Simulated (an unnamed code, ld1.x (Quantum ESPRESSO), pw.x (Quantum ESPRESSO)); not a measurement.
# Equation-of-state test of one TM potential (P)

ld1.x (Quantum ESPRESSO) 7.5 input, shortened:

```
&input
   title='P', zed=15., rel=1, dft='PBE', iswitch=3,
   config='[Ne] 3s2 3p3 3d-2'
 /
 &inputp
   pseudotype=2, tm=.true., lloc=-1, rcloc=1.25,
   nlcc=.true., new_core_ps=.true., rcore=1.20
 /
3
3S  1  0   2.00   0.00  1.45  1.45  0.0
3P  2  1   3.00   0.00  1.30  1.30  0.0
3D  3  2  -2.00   0.45  1.25  1.25  0.0
 &test
   configts(1)='3s2 3p3'
 /
```

Crystal test: sc P in pw.x 7.5, no spin, 13³ k-points, Fermi–Dirac smearing 0.01 Ry, cutoffs 120/480 Ry. The reference is all-electron LAPW (unnamed code) with the same functional, mesh and smearing; V0 and B0 come from Birch–Murnaghan fits to the pressures at five volumes. Errors are pseudo minus all-electron; Δ is the rms difference of the E(V) curves that follow from these fits, minima aligned, over ±6 % about the mean V0. Mesh and smearing are coarse, so the numbers serve the comparison and aren't converged zero-temperature values; the lattice is a test structure that the element need not adopt.

All-electron: a0 = 2.447 Å (V0 = 14.66 Å³/atom), B0 = 113.3 GPa.

How far does the potential miss the all-electron equation of state?

mean pressure error (GPa): -0.72; a0 (Å): 2.442; a0 error (%): -0.21; B0 error (%): +1.0; Δ (meV/atom): 2.3.

```json
{"V (Å³/atom)": "13.890", "P all-electron (GPa)": "7.01", "P pseudo (GPa)": "6.16"}
{"V (Å³/atom)": "14.255", "P all-electron (GPa)": "3.42", "P pseudo (GPa)": "2.61"}
{"V (Å³/atom)": "14.621", "P all-electron (GPa)": "0.27", "P pseudo (GPa)": "-0.46"}
{"V (Å³/atom)": "14.987", "P all-electron (GPa)": "-2.41", "P pseudo (GPa)": "-3.06"}
{"V (Å³/atom)": "15.352", "P all-electron (GPa)": "-4.62", "P pseudo (GPa)": "-5.20"}
```

At the middle volume, how do free energy and pressure move when the wave cutoff is lowered (ecutrho kept at four times it)?

| cutoff (Ry) | shift of F (meV/atom) | shift of P (GPa) |
| --- | --- | --- |
| 54 | +98.1 | -4.23 |
| 72 | +17.6 | -0.04 |
| 96 | +8.9 | -0.26 |

The run at the middle volume (84 k-points, 7 iterations) took about 16 s on one core of a shared host (Neoverse-V2, 96 threads, 742 GiB, load 60).
